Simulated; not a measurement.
GeSe (wurtzite), relaxed with r2SCAN, was run under altered settings. All numbers are computed, without spin polarisation but where a row says otherwise.

```
Ge Se
1.0
     4.75908    0.00000    0.00000
    -2.37954    4.12149    0.00000
     0.00000    0.00000    5.83068
Ge Se
2 2
Cartesian
  0.0000 2.7477 -0.1854
  2.3795 1.3738 2.7299
  0.0000 2.7477 2.3719
  2.3795 1.3738 5.2872
```

The base run's other keys:
```yaml
kpoints:
  mp_grid: { grid: [6, 6, 4] }
hamiltonian:
  xc: pbe
scf:
  occupations: { method: fixed }
  n_extra_bands: 5
```

It takes 7 iterations with 2197 plane waves at 420 eV and 21 k points, and leaves a mean stress of +1.10 GPa. The gap over this mesh is 0.931 eV. It ran on 4 threads of Intel(R) Xeon(R) Platinum 8488C (Sapphire Rapids), with other jobs on the host.

Outcomes, with energy and stress as changes against the base:
```tsv
setting	outcome	ΔF (meV/atom)	Δ mean stress (GPa)	gap on the mesh (eV)	iterations	wall time
scf.mixing.preconditioner: none	converged	0.0	0.00	0.931	6	1.9 s
scf.mixing.beta: 1.0	converged	0.0	0.00	0.931	7	2.1 s
scf.occupations: methfessel_paxton 0.5	converged	+4.7	-0.06	0.932	7	2.1 s
kpoints.mp_grid.grid: [0, 4, 4]	refused	–	–	–	–	0.05 s
scf.mixing.beta: 1.9	refused	–	–	–	–	0.02 s
scf.eigensolver.kind: dense	refused	–	–	–	–	0.18 s
crystal.symmetry.detect: false	converged	0.0	0.00	0.931	7	6.5 s
scf.max_iter: 3	not converged	–	–	–	3	1.9 s
scf.convergence.dr2_threshold: 1.0	converged, warned	0.0	0.0	0.931	6	2.6 s
scf.occupations: gaussian 0.5	converged	-2.1	-0.09	0.935	7	2.2 s
scf.occupations: gaussian 0.2	converged	0.0	0.00	0.931	7	2.2 s
hamiltonian.xc: pw91	refused	–	–	–	–	0.01 s
hamiltonian.xc: pbesol	converged	–	-2.29	0.896	7	2.6 s
```
A dash marks a value that wasn't obtained or can't be compared. Stress is positive in compression. The base took 2.3 s.

- scf.occupations: methfessel_paxton 0.5. The free energy moves by +4.7 meV an atom, the mean stress by -0.06 GPa and the gap on the mesh by +0.001 eV (to 0.932). The term −TS is +12.4 meV an atom, of a sign that arises since this scheme's broadening is partly negative. A width of 0.5 eV moves electrons across a gap of 0.93 eV: this is no longer the ground state.
- kpoints.mp_grid.grid: [0, 4, 4]. The input is refused before any iteration. Error: invalid value for `kpoints.mp_grid.grid`: each dimension must be in 1..=255
- scf.mixing.beta: 1.9. The input is refused before any iteration. Error: invalid value for `scf.mixing.beta`: must be finite and in (0, 1]; got 1.9
- scf.eigensolver.kind: dense. It is rejected at once. Error: memory limit exceeded: the `scf loop` phase needs 3.68 GiB against the run's memory maximum of 3.60 GiB; largest carriers: dense eigenproblem matrices 1.56 GiB, dense eigenproblem work in flight 1.55 GiB, unmodelled-tail allowance 0.36 GiB, projector tables 0.08 GiB, ion tables 0.04 GiB […]
- scf.max_iter: 3. The run did not converge. It stopped after 3 iterations; the base needs 7. Nothing that it printed is a property of the solid. Error: did not converge after 3 iterations: dr2 = 4.11e-4 (threshold 1.00e-7), under the density mixer `msr1`, which `scf.mixing.algorithm: auto` chose by the deck's other keys (type `scf.mixing.algorithm: msr1` to keep it) […]
- scf.convergence.dr2_threshold: 1.0. It converges in 6 iterations against the base's 7. Even so loose a threshold leaves the results unchanged here, which can't be counted on. Warned: force scf threshold loose, stress scf threshold loose.
- scf.occupations: gaussian 0.5. The free energy moves by -2.1 meV an atom, the mean stress by -0.09 GPa and the gap on the mesh by +0.004 eV (to 0.935). The term −TS is -11.0 meV an atom. The width begins to be felt.
- hamiltonian.xc: pw91. The input is refused before any iteration. Error: YAML parse error: line 14 column 7: hamiltonian.xc: unknown variant `pw91`, expected one of […]
- hamiltonian.xc: pbesol. The mean stress moves by -2.29 GPa and the gap on the mesh by -0.035 eV (to 0.896). It's another functional on the same cell, so totals aren't comparable.

Within 1 meV an atom, 0.1 GPa and 0.005 eV of the base stay: scf.mixing.preconditioner: none; scf.mixing.beta: 1.0; crystal.symmetry.detect: false; scf.convergence.dr2_threshold: 1.0; scf.occupations: gaussian 0.2.

The runs are scalar-relativistic, without spin-orbit coupling.
